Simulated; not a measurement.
HgF2 as a 2H monolayer at its r2SCAN geometry, run at 3 levels of theory. Values at 0 K without nuclear motion; no magnetic order is allowed, and the phase may be a hypothetical one.

The PBE+SOC input:
```yaml
crystal:
  lattice:
    - [3.373407804, 0.0, 0.0]
    - [-1.686703902, 2.9214568556, 0.0]
    - [0.0, 0.0, 28.34243248]
  atoms:
    - { symbol: Hg, position: [0.3333333333, 0.6666666667, 0.3175450804] }
    - { symbol: F, position: [0.6666666667, 0.3333333333, 0.3629081717] }
    - { symbol: F, position: [0.6666666667, 0.3333333333, 0.2721819891] }
  periodic: [true, true, false]
kpoints:
  mp_grid: { grid: [12, 12, 1] }
  band_path:
    path: [[0.0, 0.0, 0.0], [0.5, 0.0, 0.0], [0.3333333333, 0.3333333333, 0.0]]
    npoints: 1
hamiltonian:
  xc: pbe
scf:
  occupations: { method: fixed }
  n_extra_bands: 8
magnetization:
  noncollinear: true
  spin_orbit: true
output:
  forces: true
  stress: true
  eigenvalues: true
```

Main results, then, where recorded, the levels near the gap in eV from the Fermi energy (columns number the bands from 0), one row a point of the path (Γ, M, K):
```
Crystal: 3 atoms, lattice volume = 279.322 Å³
Symmetry: 12 space group operations + 12 with time reversal
Magnetic group: BNS 187.210 (UNI 1440)
```
```
Basis set: ecut = 420 eV, 5507 PW (Γ)
k-points: 19 of 144 (time reversal used)
SCF converged after 9 iterations
Free energy (F): -15468.764953 eV
Fermi energy:    -8.959420 eV
--- Forces (eV/Å), atoms counted from 1 ---
  atom   1  Hg      0.00000      0.00000      0.00000
  atom   2  F       0.00000      0.00000      0.35541
  atom   3  F       0.00000      0.00000    -0.35541
--- 2D stress c σ (N/m, compression-positive) ---
        1.861059       0.000000       0.000000
        0.000000       1.861059       0.000000
        0.000000       0.000000       0.000000
  P = ½ c Tr σ = 1.8611 N/m
```
```tsv
band_28	band_29	band_30	band_31	band_32	band_33	band_34	band_35	band_36	band_37	band_38	band_39
-0.918	-0.918	-0.633	-0.633	-0.624	-0.624	1.198	1.198	6.923	6.923	8.674	8.674
-1.649	-1.649	-0.600	-0.600	-0.256	-0.256	4.637	4.637	7.032	7.032	10.853	10.853
-1.651	-1.028	-0.691	-0.585	-0.272	0.000	5.105	5.124	7.509	8.162	9.923	11.467
```

With PBE+SOC the valence top lies at K and the conduction bottom at Γ, 1.20 eV higher; the smallest vertical gap, at Γ, is 1.82 eV.

Q: In the first input these blocks are replaced (the band path and keys that only write files left aside):
```yaml
kpoints:
  mp_grid: { grid: [6, 6, 1] }
hamiltonian:
  xc: hse06
scf:
  occupations: { method: fixed }
  n_extra_bands: 4
```
(magnetization left out)
What comes out?

A:
```
Basis set: ecut = 420 eV, 5507 PW (Γ)
k-points: 7 of 36 (time reversal used)
Exchange kernel: α = 0.2500, screened, ω = 0.2079 Å⁻¹, Wigner–Seitz truncation, v(0) = 1045.5948 eV·Å³, q-mesh 6×6×1
hybrid outer 1: dexx = +2.295e-2 eV, tail = 6.32e-5 eV
hybrid outer 2: dexx = +5.443e-7 eV, tail = 3.23e-8 eV, Δε = 3.56e-3 eV, ΔF = 1.02e-2 eV/Å
hybrid outer 3: dexx = +6.960e-10 eV, tail = 6.64e-10 eV, Δε = 1.98e-4 eV, ΔF = 2.95e-4 eV/Å
hybrid SCF converged: 3 outer / 13 inner (+4 warm-up)
Free energy (F): -15430.918898 eV
Fermi energy:    -10.720752 eV
--- Forces (eV/Å), atoms counted from 1 ---
  atom   1  Hg      0.00000      0.00000      0.00000
  atom   2  F       0.00000      0.00000    -0.15649
  atom   3  F       0.00000      0.00000      0.15649
--- 2D stress c σ (N/m, compression-positive) ---
        0.370186       0.000000       0.000000
        0.000000       0.370186       0.000000
        0.000000       0.000000       0.000000
  P = ½ c Tr σ = 0.3702 N/m
```
```tsv
band_14	band_15	band_16	band_17	band_18	band_19
-0.658	-0.575	-0.575	3.111	9.137	10.571
-1.623	-0.379	-0.117	6.942	9.312	13.283
-1.247	-0.431	0.000	7.465	10.053	13.453
```
The HSE06 gap is indirect, 3.11 eV (K to Γ), below the direct gap of 3.69 eV at Γ. The mean stress, +0.4 N/m, is small, and the program warns that its thresholds are loose for a hybrid's stress.

Q: Another run on the same cell gave
```
Basis set: ecut = 420 eV, 5507 PW (Γ)
k-points: 7 of 36 (time reversal used)
hybrid outer 1: dexx = +2.264e-2 eV, tail = 7.34e-5 eV
hybrid outer 2: dexx = +5.924e-7 eV, tail = 7.04e-8 eV, Δε = 1.01e-2 eV
hybrid SCF converged: 2 outer / 9 inner (+6 warm-up)
Free energy (F): -15446.159869 eV
Fermi energy:    -10.491878 eV
```
```tsv
band_28	band_29	band_30	band_31	band_32	band_33	band_34	band_35	band_36	band_37	band_38	band_39
-0.927	-0.927	-0.624	-0.624	-0.618	-0.618	2.887	2.887	8.828	8.828	10.341	10.341
-1.727	-1.727	-0.580	-0.580	-0.245	-0.245	6.721	6.721	8.947	8.947	12.956	12.956
-1.730	-1.125	-0.679	-0.574	-0.254	0.000	7.230	7.257	9.422	10.035	12.148	13.602
```
Which level of theory and mesh gave it?

A: It is HSE06+SOC, judged by the exchange loop and the size of the gap (a near hybrid could fit too), on 6×6×1; the blocks that differ from the first input, but for the band path:
```yaml
kpoints:
  mp_grid: { grid: [6, 6, 1] }
hamiltonian:
  xc: hse06
output:
  eigenvalues: true
```
The HSE06+SOC gap is indirect, 2.89 eV (K to Γ), below the direct gap of 3.50 eV at Γ.

The hybrids run on coarser meshes, which limits their stresses and small splittings of levels.

Totals of different functionals, or with and without spin-orbit coupling, can't be compared.

Only the levels marked +SOC include spin-orbit coupling.

The meshes of the hybrids are coarse, so their gaps aren't converged to the digits shown.

Cost: 6 timed runs behind this (inputs of 3 atoms) needed 6.1 to 91 s of wall time each (median 12 s), on 2 threads of AMD EPYC 7R13 (Zen 3), plus one NVIDIA H100 GPU for 5 of the runs. For example: PBE band structure, 6.1 s on 2 threads; r2SCAN relaxation, 9.4 s on one NVIDIA H100 GPU, with 2 threads; HSE06 single point, 15 s on one NVIDIA H100 GPU, with 2 threads; PBE relaxation, 91 s on one NVIDIA H100 GPU, with 2 threads. Each time covers all that its run computed. The hosts were shared with other jobs. The program was a development build.
